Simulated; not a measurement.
All numbers below come from DFT PBE, scalar-relativistic, plane waves, PAW. All cells share a 420 eV cutoff and Γ-centred k meshes spaced at most about 0.3 Å⁻¹ (about 0.25 or finer for metals, 2π included). No spin polarisation.

All energies are static (0 K, no zero-point motion).

Compare these two cells of Ga₂GeSe₃, each relaxed at this level.

A. Space group I4mm (No. 107), tetragonal, a = 5.528 Å, c = 10.273 Å. Ga is surrounded by 2 Se at 2.56–2.58 Å and 2 Ge at 2.77 Å; around Ge lie 1 Se at 2.56 Å and 4 Ga at 2.77 Å; around Se on a site of symmetry 4mm lie 1 Ge at 2.56 Å and 4 Se at 2.77 Å; around Se on a site of symmetry 2mm lie 2 Ga at 2.56–2.58 Å and 2 Se at 2.77 Å.

B. Space group P4mm (No. 99), tetragonal, a = 4.991 Å, c = 7.316 Å. Ga is surrounded by 3 Se at 2.50–2.64 Å and 2 Ge at 2.98 Å; Ge is surrounded by 4 Se at 2.64 Å and 4 Ga at 2.98 Å; Se on a site of symmetry 2mm is surrounded by 1 Ga at 2.50 Å and 2 Ge at 2.64 Å; around Se on a site of symmetry 4mm lie 4 Ga at 2.64 Å.

**Question.** Which form is favoured at zero pressure, and by what margin per atom?

**Answer.** B is lower, by 59 meV/atom. A has space group I4mm (No. 107), 26.2 Å³/atom and no gap on its mesh; B has space group P4mm (No. 99), 30.4 Å³/atom and no gap. Counting Se atoms around Ga and Ge (those within 1.25 times the shortest such distance or 1.15 times the sum of covalent radii, 1.27 where that leaves under three), A has Ga 2, Ge 1 and B has Ga 3, Ge 4. Even the lower one lies +0.04 eV/atom against the reference forms of the elements (uncorrected), so neither is stable at this level. Both come from invented guesses. The lowest form computed isn't among them: it has space group P-4m2 (No. 115), 25.4 Å³/atom and lies 209 meV/atom below the best shown.

No dispersion correction is applied, so the spacing and binding between layers, chains or molecules are poorly described (P4mm), and this can change margins and order among such cells. Cells relaxed within their symmetry can be saddle points. Some types were kept out of the candidates beforehand, so the set may lack a known form.
